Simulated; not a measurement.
## Diamond (Fd-3m, 2 atoms a cell): the gap under strain at three levels

Wanted: gap changes of Diamond (Fd-3m, 2 atoms a cell) under several strains (per length; ions relaxed at each).

Main program and level: unnamed code; a semilocal functional, HSE06 and G0W0, plane waves, PAW.

### 1. The structure

It takes space group Fd-3m (No. 227, cubic). Conventional cell: a = 3.567 Å, b = 3.567 Å, c = 3.567 Å, α = 90.00°, β = 90.00°, γ = 90.00°. Nearest to C lie 4 C at 1.54 Å.

As a file:

```cif
data_structure
_symmetry_space_group_name_H-M 'P 1'
_symmetry_Int_Tables_number 1
_cell_length_a 2.5221
_cell_length_b 2.5221
_cell_length_c 2.5221
_cell_angle_alpha 60.000
_cell_angle_beta 60.000
_cell_angle_gamma 60.000
_cell_volume 11.34
loop_
_atom_site_label
_atom_site_type_symbol
_atom_site_fract_x
_atom_site_fract_y
_atom_site_fract_z
_atom_site_occupancy
C1 C 0.00000 0.00000 0.00000 1
C2 C 0.25000 0.25000 0.25000 1
```

The start is a cell from the Crystallography Open Database.

### 2. Unstrained: relaxing the ions

A relaxation at this level of theory: leftover forces would pass straight into the levels.

This step: DFT, PBE, plane waves, PAW; PAW set soft_1.

input.yaml

```yaml
crystal:
  lattice:
    - [0.0, 1.78337, 1.78337]
    - [1.78337, 0.0, 1.78337]
    - [1.78337, 1.78337, 0.0]
  atoms:
    - { symbol: C, position: [0.0, 0.0, 0.0] }
    - { symbol: C, position: [0.25, 0.25, 0.25] }
kpoints:
  mp_grid: { grid: [10, 10, 10] }
hamiltonian:
  xc: pbe
  pseudopotentials: { kind: paw, paw: { folder: soft_1 } }
scf:
  occupations: { method: fermi_dirac, width: 0.02 }
relax:
  f_tol: 0.01
output:
  write_density: true
  write_potential: true
  elf: true
  volumetric_format: npy
```

Launch:

```sh
dft run input.yaml --threads 3 --pin off --max-ram 92160MiB --backend cuda --events-out ev --progress --plain --runs-dir out --devices 1 --max-vram 13GiB
```

Numbers of over 12 decimals in the logs are rounded to 6 here.

Output:

```text
GPUs: using 1 of 1 available (devices: 1).
Engine: dft, x86_64-unknown-linux-gnu
Pseudopotentials: kind: paw
Pseudopotential: C, paw, valence charge 4, recommended cutoff 420 eV (normal), soft_1/C.paw
Functional definition: PBE
  parameter kappa = 0.804
  parameter beta = 0.066725
  exchange = pbe_x(kappa = kappa, mu = beta*pi^2/3)
  correlation = pbe_c(beta = beta)
device memory: the entry about to start is reckoned to put 0.6 GiB on a device that reports 25.0 GiB free (of which the cap on the GPU budget leaves the run 13.0 GiB)
GPU FFT provider: cuFFT
GPU libraries: cuBLAS 13.8.2, cuFFT 12.4.0, cuSOLVER 12.3.4
Crystal: 2 atoms, lattice volume = 11.344 Å³
Basis set: ecut = 420 eV, 229 PW (Γ), exchange–correlation on 36×36×36 points (8 copies of the dense FFT grid, shifted against one another)
Bands: 8, of which v1, the nominal top of the filled ones, is band 4 counted from 1 (3 counted from 0)
Symmetry: 48 space group operations
Space group: Fd-3m (ITA 227), of the structure as read, at distance tolerance 2.2e-5 Å
k-points: 47 of 1000
Non-local potential: C, projectors of the file, l = 0: 2, l = 1: 2, l = 2: 1
PAW form: soft (Blöchl's): semilocal exchange-correlation on the pseudo side does not see the compensation charge
PAW one-centre angular grid: C, 110 points (default); XC on 64 Gauss nodes
Initial density: superposition of atomic densities (chi_scale 0.1, normalization cell)
Initial wavefunctions: pseudopotential atomic-orbital guess
GPU buffer pool allocated for 5832 grid points (all kernels)
GPU transforms: local potential and band sums: pruned to the plane-wave sphere, on 18×18×18
Functional: x = pbe(κ = 0.804, μ = 0.219515), c = pbe(β = 0.066725)
SCF iter   1: F=—  HF=-502.168011 eV  |F-HF|=—  |Δ(HF+E_count)|=         —  Δρ=1.39e-1  dr2=1.54e0  ethr=3.10e-3  ⟨swp⟩=4.2  Hψ=2512  notcnv=0
preconditioner: auto → none  [insulator: Δε(μ)=4.847 eV  Ē_g=19.616 eV  σ=0.020 eV  W_gap=1.00  n_scr=0 (ndim 8)  ℏωp=31.2 eV  f_vac=0.000  D(μ)=0.00/eV (n_scr^D=0)  ε∞_Penn≈3.5]
SCF iter   2: F=—  HF=-501.688228 eV  |F-HF|=—  |Δ(HF+E_count)|=   4.80e-1  Δρ=6.02e-2  dr2=2.76e-1  ethr=3.10e-3  ⟨swp⟩=2.9  Hψ=1093  notcnv=0
SCF iter   3: F=—  HF=-501.613741 eV  |F-HF|=—  |Δ(HF+E_count)|=   7.45e-2  Δρ=3.97e-3  dr2=6.66e-4  ethr=3.10e-3  ⟨swp⟩=3.0  Hψ=752  notcnv=0
SCF iter   4: F=—  HF=-501.614329 eV  |F-HF|=—  |Δ(HF+E_count)|=   5.88e-4  Δρ=3.26e-4  dr2=3.84e-6  ethr=8.33e-6  ⟨swp⟩=2.2  Hψ=732  notcnv=0
SCF iter   5: F=—  HF=-501.614359 eV  |F-HF|=—  |Δ(HF+E_count)|=   2.97e-5  Δρ=2.74e-5  dr2=2.58e-8  ethr=4.80e-8  ⟨swp⟩=2.2  Hψ=530  notcnv=0
SCF iter   6: F=-501.614359 eV  HF=-501.614359 eV  |F-HF|=4.09e-12  |Δ(HF+E_count)|=   5.80e-8  Δρ=7.76e-7  dr2=3.96e-11  ethr=3.22e-10  ⟨swp⟩=4.8  Hψ=1757  notcnv=0
SCF 1 converged in 6 iterations: F = -501.614359 eV  dr2 = 3.96e-11
[...]
relax step   1: F+E_penalty+E_count = -501.61435894 eV  Δ(F+E_penalty+E_count) = +0.000e0 eV  max|allowed force component| = 6.476e-17 eV/Å  Δτ_max = 0.0000 Å  (6 SCF iters, accepted)
device memory: the entry about to start is reckoned to put 0.7 GiB on a device that reports 25.0 GiB free (of which the cap on the GPU budget leaves the run 13.0 GiB)
NSCF: frozen V_eff on 47 k-points, pencils in batches of 32, up to order 32
[...]
SCF converged after 6 iterations
Free energy (F): -501.614359 eV
Harris-Foulkes:  -501.614359 eV  (|F-HF|=4.09e-12)
Internal energy: -501.614359 eV  (E = F + TS)
E sigma→0 (E₀):  -501.614359 eV
Fermi energy:    15.429103 eV
--- Per-component energies (eV) ---
  E_band       = 34.935097
  E_kinetic    = 179.779750
  E_local      = -110.385443  (includes V_loc(G=0)·N_el)
  E_nonlocal   = 45.824028
  E_hartree    = 26.463531
  E_xc         = -95.426286
  E_vxc        = -117.854979  (∫ρ·V_xc dr)
  E_paw        = -199.908619  (= ΣΔE_a)
  E_vpaw       = -15.355305  (= ΣTr[D̂ρ^β])
  E_aug_tail   = 0.000043  (compensation charges beyond the density's cutoff)
  E_ewald      = -347.961363
  E_smearing   = -0.000000  (= −TS)
  E_closure    = 0.000000  (closes the sum)
  Σ components = -501.614359   (vs F -501.614359, Δ=0.00e0)
--- Forces (eV/Å), atoms counted from 1 ---
  atom   1  C     -0.00000000     0.00000000     0.00000000
  atom   2  C      0.00000000     0.00000000    -0.00000000
  max |Σ_I F_I| component: 3.70e-17 eV/Å
--- Band table (eV; the first three rows and the last of 47) ---
  k-point 0: bands = ["-8.1404", "13.3471", "13.3471", "13.3471", "18.9394", "18.9394", "18.9394", "26.5974"]
  k-point 1: bands = ["-7.8635", "11.6710", "12.9002", "12.9002", "19.5249", "19.5249", "19.8802", "26.8377"]
  k-point 2: bands = ["-7.0379", "8.4648", "12.0216", "12.0216", "20.6542", "20.6542", "21.0784", "27.5067"]
  k-point 46: bands = ["1.2670", "1.2670", "5.2179", "5.2179", "22.7204", "22.7204", "26.8155", "26.8155"]
--- Relaxed structure (1 steps of the walk, 1 accepted, 0 SCFs on fresh bases) ---
  F+E_penalty+E_count = -501.61435894 eV   max|allowed force component| = 6.476e-17 eV/Å
  atoms:
    - { symbol: C, position: [0.0, 0.0, 0.0] }
    - { symbol: C, position: [0.250000, 0.250000, 0.250000] }
```

Wall time 7 s (1 × NVIDIA H100 80GB HBM3 (shared by 6 runs) with 3 threads of AMD EPYC 7R13 (Zen 3), shared host); peak memory 0.9 GiB; 4.8 s of CPU time.

The forces vanish from the start, and no atom moves.

### 3. Unstrained: PBE

input.yaml, the sections that differ from step 2:

```yaml
kpoints:
  mp_grid: { grid: [12, 12, 12] }
  band_path:
    path:
      - [0.0, 0.0, 0.0]
      - [0.5, 0.0, 0.5]
      - [0.625, 0.25, 0.625]
      - [0.375, 0.375, 0.75]
      - [0.5, 0.5, 0.5]
      - [0.5, 0.25, 0.75]
      - [0.35, 0.0, 0.35]
    npoints: 1
scf:
  occupations: { method: fermi_dirac, width: 0.02 }
  n_extra_bands: 4
output:
  eigenvalues: true
  forces: true
  stress: true
# crystal, hamiltonian: as in step 2
# relax: removed
```

Output:

```text
[...]
GPUs: using 1 of 1 available (devices: 1).
[...]
GPU FFT provider: cuFFT
GPU libraries: cuBLAS 13.8.2, cuFFT 12.4.0, cuSOLVER 12.3.4
Crystal: 2 atoms, lattice volume = 11.344 Å³
Basis set: ecut = 420 eV, 229 PW (Γ), exchange–correlation on 36×36×36 points (8 copies of the dense FFT grid, shifted against one another)
Bands: 8, of which v1, the nominal top of the filled ones, is band 4 counted from 1 (3 counted from 0)
Symmetry: 48 space group operations
[...]
k-points: 72 of 1728
[...]
GPU buffer pool allocated for 5832 grid points (all kernels)
[...]
SCF iter   1: F=—  HF=-502.168165 eV  |F-HF|=—  |Δ(HF+E_count)|=         —  Δρ=1.39e-1  dr2=1.54e0  ethr=3.10e-3  ⟨swp⟩=4.5  Hψ=3839  notcnv=0
[...]
SCF iter   6: F=-501.614533 eV  HF=-501.614533 eV  |F-HF|=9.72e-12  |Δ(HF+E_count)|=   5.84e-8  Δρ=8.34e-7  dr2=3.68e-11  ethr=3.24e-10  ⟨swp⟩=2.0  Hψ=1980  notcnv=0
SCF 1 converged in 6 iterations: F = -501.614533 eV  dr2 = 3.68e-11
[...]
NSCF: frozen V_eff on 7 k-points
SCF converged after 6 iterations
Free energy (F): -501.614533 eV
[...]
Internal energy: -501.614533 eV  (E = F + TS)
E sigma→0 (E₀):  -501.614533 eV
Fermi energy:    15.420066 eV
[...]
--- Stress (GPa, compression-positive) ---
        1.793653       0.000000      -0.000000
        0.000000       1.793653       0.000000
       -0.000000      -0.000000       1.793653
  P = ⅓ Tr σ = 1.7937 GPa (17.937 kbar)
--- Band table (eV; the first three rows and the last of 72) ---
[...]
```

Wall time 5.8 s (1 × NVIDIA H100 80GB HBM3 (shared by 6 runs) with 3 threads); peak memory 0.88 GiB; 3.7 s of CPU time.

This step gave:

```
pressure             : 1.794 GPa
gap                  : 4.141 eV
valence top at       : Γ
conduction bottom at : k = (0.350, 0.000, 0.350)
least direct gap     : 5.592 eV
```

The gap is indirect, with the least direct gap 1.45 eV higher.

### 4. Unstrained: G0W0

Now the one-shot GW correction: screening in the RPA, then the self-energy of the levels asked for. This step takes PAW set soft_1 files.

This step: G0W0 on PBE, plane waves, PAW; PAW set soft_1.

input.yaml, the sections that differ from step 3:

```yaml
kpoints:
  mp_grid: { grid: [8, 8, 8] }
scf:
  occupations: { method: fixed }
gw:
  n_empty_bands: 42
  ecut_chi: 140
  qp_bands: [v2, c2]
  qp_kpoints: band_edges
  screening: { model: contour_deformation }
# crystal, hamiltonian: as in step 3
# output: removed
```

Output:

```text
GPUs: using 1 of 1 available (devices: 1).
[...]
GPU FFT provider: cuFFT
GPU libraries: cuBLAS 13.8.2, cuFFT 12.4.0, cuSOLVER 12.3.4
Crystal: 2 atoms, lattice volume = 11.344 Å³
Basis set: ecut = 420 eV, 229 PW (Γ)
Bands: 8, of which v1, the nominal top of the filled ones, is band 4 counted from 1 (3 counted from 0)
Symmetry: 48 space group operations
[...]
k-points: 29 of 512
[...]
GPU buffer pool allocated for 5832 grid points (all kernels)
[...]
SCF iter   1: F=—  HF=-502.167542 eV  |F-HF|=—  |Δ(HF+E_count)|=         —  Δρ=1.39e-1  dr2=1.54e0  ethr=3.10e-3  ⟨swp⟩=4.0  Hψ=1373  notcnv=0  defer=47
[...]
SCF iter   5: F=-501.613649 eV  HF=-501.613649 eV  |F-HF|=6.66e-8  |Δ(HF+E_count)|=   2.09e-6  Δρ=3.58e-5  dr2=3.50e-8  ethr=1.25e-9  ⟨swp⟩=5.0  Hψ=1115  notcnv=0
SCF 1 converged in 5 iterations: F = -501.613649 eV  dr2 = 3.50e-8
[...]
NSCF: frozen V_eff on 29 k-points, pencils in batches of 32, up to order 32
[...]
G₀W₀ screening: q 1/29
[... further progress lines ...]
SCF converged after 5 iterations
Free energy (F): -501.613649 eV
[...]
Internal energy: -501.613649 eV  (E = F + TS)
E sigma→0 (E₀):  -501.613649 eV
Fermi energy:    13.347481 eV
[...]
--- Band table (eV; the first three rows and the last of 29) ---
[...]
--- G₀W₀: contour deformation, 6 samples at zero and on the imaginary axis and 2 off it, 512 q-points, 42 empty bands' worth ---
  eigenvalues of the whole cell's RPA ε∞ on this k-mesh (on a slab, of 1 + 4πα/V) = 5.6597, 5.6597, 5.6597; static W/v taken at q = 0 is 0.176688
  bands read: the sum over 46 bands ends inside a degenerate multiplet in 3 slots, whose members it reads at an even weight; the widest, k=1: bands 46 to 47 (counted from 1) at 1/2 each
  gw.qp_kpoints: band_edges: 12 of 29 stored k-points solved, in 1 pass; an edge of the gap read off the rows below is read off those points alone
    valence top: of the k-points left out ik 11 came nearest to being solved in a further pass, in band 4 (counted from 1, as in the quasiparticle table): it holds the edge there only if its correction is more favourable than any solved in that band by at least 0.760 eV; those differ by 0.537 eV
    conduction bottom: of the k-points left out ik 18 came nearest to being solved in a further pass, in band 5 (counted from 1, as in the quasiparticle table): it holds the edge there only if its correction is more favourable than any solved in that band by at least 0.783 eV; those differ by 0.599 eV
    ik  band        ε_KS         Σx   Σc(E_QP)       V_xc       Z   E_QP_lin       E_QP  E_QP is
     0     3     13.3475   -20.0923     1.7932   -17.7677  0.8289    12.8151    12.8161  root
     0     4     13.3475   -20.0923     1.7932   -17.7677  0.8289    12.8151    12.8161  root
     0     5     18.9397   -10.2647    -4.9810   -16.3866  0.8289    20.0862    20.0806  root
     0     6     18.9397   -10.2647    -4.9810   -16.3866  0.8289    20.0862    20.0806  root
     1     3     12.6943   -20.0846     1.9501   -17.5688  0.8272    12.1274    12.1286  root
     1     4     12.6943   -20.0846     1.9501   -17.5688  0.8272    12.1274    12.1286  root
     1     5     19.7965   -10.1919    -5.2221   -16.5994  0.8258    20.9886    20.9819  root
     1     6     19.7965   -10.1919    -5.2221   -16.5994  0.8258    20.9886    20.9819  root
[...]
28     3      5.0186   -20.7255     4.2076   -15.4497  0.7901     3.9393     3.9505  root
    28     4      5.0186   -20.7255     4.2076   -15.4497  0.7901     3.9393     3.9505  root
    28     5     23.9675    -7.7279    -6.1525   -14.8953  0.8189    24.9901    24.9824  root
    28     6     23.9675    -7.7279    -6.1525   -14.8953  0.8189    24.9901    24.9824  root
```

The job ended after 14 s (1 × NVIDIA H100 80GB HBM3 (shared by 6 runs) with 3 threads; peak memory 0.95 GiB; 16 s of CPU time).

Numbers from this step:

```yaml
bands_summed: 46
rpa_eps_infinity_on_this_mesh_eigenvalues: 5.660, 5.660, 5.660
plane_waves_in_the_screening_matrix: 51
q_points_in_the_mesh: 512
g0w0_gap_on_the_mesh: 5.384 eV
k_of_the_valence_top: 0, 0, 0
k_of_the_conduction_bottom: 0, 0.375, 0.375
starting_gap_on_the_mesh: 4.141 eV
z_at_the_valence_top: 0.8289
z_at_the_conduction_bottom: 0.8398
least_direct_g0w0_gap_on_the_computed_points: 7.264 eV
```

The gap on the mesh goes from 4.14 eV to 5.38 eV, a correction of +1.24 eV. Between the two edge states, bare exchange in place of the xc potential would open the gap by 7.80 eV, and correlation takes back 6.56 eV.

### 5. Unstrained: HSE06

HSE06 mixes in a quarter of exact exchange at short range. Exchange couples all pairs of k points, which makes a full band path dear, so levels are read on the mesh and at chosen points.

This step: DFT, HSE06, plane waves, PAW; PAW set soft_1.

input.yaml

```yaml
crystal:
  lattice:
    - [0.0, 1.78337, 1.78337]
    - [1.78337, 0.0, 1.78337]
    - [1.78337, 1.78337, 0.0]
  atoms:
    - { symbol: C, position: [0.0, 0.0, 0.0] }
    - { symbol: C, position: [0.25, 0.25, 0.25] }
kpoints:
  mp_grid: { grid: [6, 6, 6] }
  band_path:
    path:
      - [0.0, 0.0, 0.0]
      - [0.5, 0.0, 0.5]
      - [0.625, 0.25, 0.625]
      - [0.375, 0.375, 0.75]
      - [0.5, 0.5, 0.5]
      - [0.5, 0.25, 0.75]
      - [0.35, 0.0, 0.35]
    npoints: 1
hamiltonian:
  xc: hse06
  pseudopotentials: { kind: paw, paw: { folder: soft_1 } }
scf:
  occupations: { method: fixed }
  n_extra_bands: 4
output:
  eigenvalues: true
```

Output:

```text
[...]
GPUs: using 1 of 1 available (devices: 1).
[...]
davidson cushion auto → on  (no smearing: the cushion is to keep the highest requested band from converging to the state above it; pin scf.eigensolver.cushion to override)
[...]
GPU FFT provider: cuFFT
GPU libraries: cuBLAS 13.8.2, cuFFT 12.4.0, cuSOLVER 12.3.4
Crystal: 2 atoms, lattice volume = 11.344 Å³
Basis set: ecut = 420 eV, 229 PW (Γ)
Bands: 8, of which v1, the nominal top of the filled ones, is band 4 counted from 1 (3 counted from 0)
Symmetry: 48 space group operations
[...]
k-points: 16 of 216
[...]
GPU buffer pool allocated for 5832 grid points (all kernels)
[...]
SCF iter   1: F=—  HF=-502.158925 eV  |F-HF|=—  |Δ(HF+E_count)|=         —  Δρ=1.39e-1  dr2=1.55e0  ethr=1.00e-1  ⟨swp⟩=3.6  Hψ=461  notcnv=0
[...]
Frozen-core exchange: fock
SCF iter   1: F=—  HF=-501.754005 eV  |F-HF|=—  |Δ(HF+E_count)|=         —  Δρ=8.54e-5  dr2=3.07e-7  ethr=7.40e-7  ⟨swp⟩=2.2  Hψ=326  notcnv=0
[...]
SCF iter   2: F=-501.754005 eV  HF=-501.754005 eV  |F-HF|=6.80e-9  |Δ(HF+E_count)|=   4.18e-8  Δρ=1.68e-5  dr2=9.54e-9  ethr=6.27e-11  ⟨swp⟩=2.1  Hψ=745  notcnv=0
SCF 3 converged in 2 iterations: F = -501.754005 eV  dr2 = 9.54e-9
hybrid outer 2: dexx = +9.424e-8 eV, tail = 2.61e-8 eV, Δε = 1.92e-3 eV (about 1.15e-4 eV left of the loop's levels)
[...]
hybrid SCF converged: 2 outer / 6 inner (+3 warm-up), last move |dexx| = 9.42e-8 eV, tail = 2.61e-8 eV
Stability not checked: this state was not tested for a lower state beside it, because the functional holds exact exchange (a hybrid, or Hartree-Fock), whose exchange loop this test does not read (fock_operator; see scf.lower_state_search)
Free energy (F): -501.754005 eV
Frozen-core exchange: fock
[...]
Internal energy: -501.754005 eV  (E = F + TS)
E sigma→0 (E₀):  -501.754005 eV
Fermi energy:    12.726120 eV
[...]
--- Band table (eV; the first three rows and the last of 16) ---
[...]
```

Run time: 14 s. Hardware: 1 × NVIDIA H100 80GB HBM3 (shared by 6 runs) with 3 threads; peak memory 0.98 GiB; 7.7 s of CPU time.

Numbers from this step:

```
gap                     : 5.302 eV
valence top at          : Γ
conduction bottom at    : k = (0.350, 0.000, 0.350)
least direct gap        : 6.981 eV
exact-exchange fraction : 0.25
```

The gap stands +1.16 eV against PBE.

### 6. Hydrostatic +3.0 %: relaxing the ions

This step: DFT, PBE, plane waves, PAW; PAW set soft_1.

The cell differs from the one that the last finished run ended in (a 2.522 → 2.598 Å, b 2.522 → 2.598 Å, c 2.522 → 2.598 Å).

input.yaml

```yaml
crystal:
  lattice:
    - [0.0, 1.8368711, 1.8368711]
    - [1.8368711, 0.0, 1.8368711]
    - [1.8368711, 1.8368711, 0.0]
  atoms:
    - { symbol: C, position: [0.0, 0.0, 0.0] }
    - { symbol: C, position: [0.25, 0.25, 0.25] }
kpoints:
  mp_grid: { grid: [10, 10, 10] }
hamiltonian:
  xc: pbe
  pseudopotentials: { kind: paw, paw: { folder: soft_1 } }
scf:
  occupations: { method: fermi_dirac, width: 0.02 }
relax:
  f_tol: 0.01
```

Output:

```text
GPUs: using 1 of 1 available (devices: 1).
[...]
GPU FFT provider: cuFFT
GPU libraries: cuBLAS 13.8.2, cuFFT 12.4.0, cuSOLVER 12.3.4
Crystal: 2 atoms, lattice volume = 12.396 Å³
Basis set: ecut = 420 eV, 259 PW (Γ), exchange–correlation on 36×36×36 points (8 copies of the dense FFT grid, shifted against one another)
Bands: 8, of which v1, the nominal top of the filled ones, is band 4 counted from 1 (3 counted from 0)
[...]
SCF converged after 6 iterations
Free energy (F): -501.509915 eV
[...]
Internal energy: -501.509915 eV  (E = F + TS)
E sigma→0 (E₀):  -501.509915 eV
Fermi energy:    13.784120 eV
[...]
--- Relaxed structure (1 steps of the walk, 1 accepted, 0 SCFs on fresh bases) ---
  F+E_penalty+E_count = -501.50991482 eV   max|allowed force component| = 5.551e-17 eV/Å
  atoms:
    - { symbol: C, position: [0.0, 0.0, 0.0] }
    - { symbol: C, position: [0.25, 0.25, 0.25] }
```

Run time: 2.8 s. Hardware: 1 × NVIDIA H100 80GB HBM3 (shared by 6 runs) with 3 threads; peak memory 0.88 GiB.

The forces vanish from the start, and no atom moves.

(Continued in part 2 of 3.)

[Paths, hosts, dates, memory and timing lines, banners, echoed tables and standing remarks are left out of the program output.]

[Logs are printed without paths, hosts, clocks, repeated set-up lines and the standing remarks that a program may print on its own settings, such as how far it seeks lower states.]

[Runs of the session that timed out or met a known fault of the program may be left out.]

[Cells called generated may have been cut or substituted from an entry of the Crystallography Open Database or the Materials Project.]

[Hosts, paths, dates, database ids (printed as entryN), source tags and the programs' standing remarks are cut or masked in the printed files.]
